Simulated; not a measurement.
Computed with DFT PBE, scalar-relativistic, plane waves, PAW. All cells share a 420 eV cutoff and Γ-centred k meshes spaced at most about 0.3 Å⁻¹ (about 0.25 or finer for metals, 2π included). Spin is collinear in cells that carry moments; the others ran without spin or lost their moments.

Each guess is relaxed in cell and atoms at zero pressure, on a coarse mesh first where it starts far from rest and then on a converged one. The steps can't lower the symmetry of the start, but it can rise. Energies are static (0 K, no zero-point motion).

Two unrelaxed guesses for Mg3NiS4:

A. (collinear spin from parallel moments)

```cif
data_structure
_symmetry_space_group_name_H-M 'I-42m'
_symmetry_Int_Tables_number 121
_cell_length_a 5.3772
_cell_length_b 5.3772
_cell_length_c 10.7543
_cell_angle_alpha 90.000
_cell_angle_beta 90.000
_cell_angle_gamma 90.000
_cell_volume 310.95
loop_
_atom_site_label
_atom_site_type_symbol
_atom_site_symmetry_multiplicity
_atom_site_Wyckoff_symbol
_atom_site_fract_x
_atom_site_fract_y
_atom_site_fract_z
_atom_site_occupancy
Mg1 Mg 4 d 0.00000 0.50000 0.25000 1
Mg2 Mg 2 a 0.00000 0.00000 0.00000 1
Ni1 Ni 2 b 0.50000 0.50000 0.00000 1
S1 S 8 i 0.25000 0.75000 0.12500 1
```

B. (collinear spin from parallel moments)

```cif
data_structure
_symmetry_space_group_name_H-M 'Pm-3m'
_symmetry_Int_Tables_number 221
_cell_length_a 5.3772
_cell_length_b 5.3772
_cell_length_c 5.3772
_cell_angle_alpha 90.000
_cell_angle_beta 90.000
_cell_angle_gamma 90.000
_cell_volume 155.48
loop_
_atom_site_label
_atom_site_type_symbol
_atom_site_symmetry_multiplicity
_atom_site_Wyckoff_symbol
_atom_site_fract_x
_atom_site_fract_y
_atom_site_fract_z
_atom_site_occupancy
Mg1 Mg 3 d 0.50000 0.00000 0.00000 1
Ni1 Ni 1 b 0.50000 0.50000 0.50000 1
S1 S 3 c 0.00000 0.50000 0.50000 1
S2 S 1 a 0.00000 0.00000 0.00000 1
```

Question: Do they relax into the same structure? If not, which is lower?

Answer: No. B ends lower, by 41 meV/atom. A: I-42m at 19.4 Å³/atom → I-42m at 21.8 Å³/atom; B: Pm-3m at 19.4 Å³/atom → Pm-3m at 16.7 Å³/atom. Counting S atoms around Mg and Ni (those within 1.25 times the shortest such distance or 1.15 times the sum of covalent radii, 1.27 where that leaves under three), the end of A has Mg 4, Ni 4 and the end of B has Mg 6, Ni 6. End of A. Conventional cell: a = 5.592 Å, c = 11.137 Å. Mg on a site of symmetry -4 has 4 S at 2.46 Å; Ni is surrounded by 4 S at 2.29 Å; S has 1 Ni at 2.29 Å and 3 Mg at 2.46–2.47 Å; 1 more site not described. End of B. Conventional cell: a = 5.110 Å. Mg is surrounded by 6 S at 2.56 Å; Ni has 6 S at 2.56 Å; S on a site of symmetry 4/mmm is surrounded by 2 Ni at 2.56 Å and 4 Mg at 2.56 Å; 1 more site not described.

Ends held by symmetry can be saddle points. Neither end is the lowest form computed: that has Mg and Ni ordered on rock salt sites, space group I4/mmm (No. 139) and lies 8 meV/atom below the better end. No Hubbard U is applied to the 3d shell of Ni. Another magnetic order may lie lower. Some structure types and database cells were kept out of the candidates from the start, so a known form may be missing.
